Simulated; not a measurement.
## SnO₂ under strain: O-17 nuclear quadrupole resonance

Cell: a measured structure from the Crystallography Open Database (COD), relaxed with PBE at fixed cell and then changed (z stretched by 3 %, ions relaxed).

```cif
data_structure
_symmetry_space_group_name_H-M 'P 1'
_symmetry_Int_Tables_number 1
_cell_length_a 4.7380
_cell_length_b 4.7380
_cell_length_c 3.2821
_cell_angle_alpha 90.000
_cell_angle_beta 90.000
_cell_angle_gamma 90.000
_cell_volume 73.68
loop_
_atom_site_label
_atom_site_type_symbol
_atom_site_fract_x
_atom_site_fract_y
_atom_site_fract_z
_atom_site_occupancy
Sn1 Sn 0.00000 0.00000 0.00000 1
Sn2 Sn 0.50000 0.50000 0.50000 1
O3 O 0.30667 0.30667 0.00000 1
O4 O 0.19333 0.80667 0.50000 1
O5 O 0.69333 0.69333 0.00000 1
O6 O 0.80667 0.19333 0.50000 1
```

Atom numbers follow the list; atoms alike are taken as one site, whose name carries the number of the first.

Method: Kohn–Sham DFT, PBE, plane waves and PAW, scalar-relativistic, 420 eV cutoff, Γ-centred 7×7×9 k-points, Fermi–Dirac smearing 0.02 eV.

O-17: I = 5/2, Q = -25.58 mb (year-2017 value). Static lattice, zero field.

Task: The simulated lines lie at 1.03, 2.02 MHz. What are |C_Q|, η and |V_zz| at O?

Result: For I = 5/2 and η = 0 the lines are 3|C_Q|/20 and twice that; η pulls their ratio below 2. Here |C_Q| = 6.75 MHz, η = 0.11 and |V_zz| = 10.92 × 10²¹ V/m². The calculation gives V_zz negative; the lines don't show the sign. The site has 3 Sn at 2.05–2.09 Å.

At O V_zz stands upright on the plane through its three neighbours (within 1°).

Without spin–orbit coupling (the program notes it for Sn) the gradients can shift by some per cent, and by up to a factor of two, as the program warns.

Time and hardware: the run behind this (6 atoms in its input) took 12 s of wall time on one thread of Intel Xeon 6975P-C (Granite Rapids), with a peak memory of 0.47 GiB. Launch command: `dft run input.yaml --threads 1 --pin off --max-ram 3072MiB --backend cpu --events-out ev --progress --plain --runs-dir out`. The host was shared, and the program was a development build.
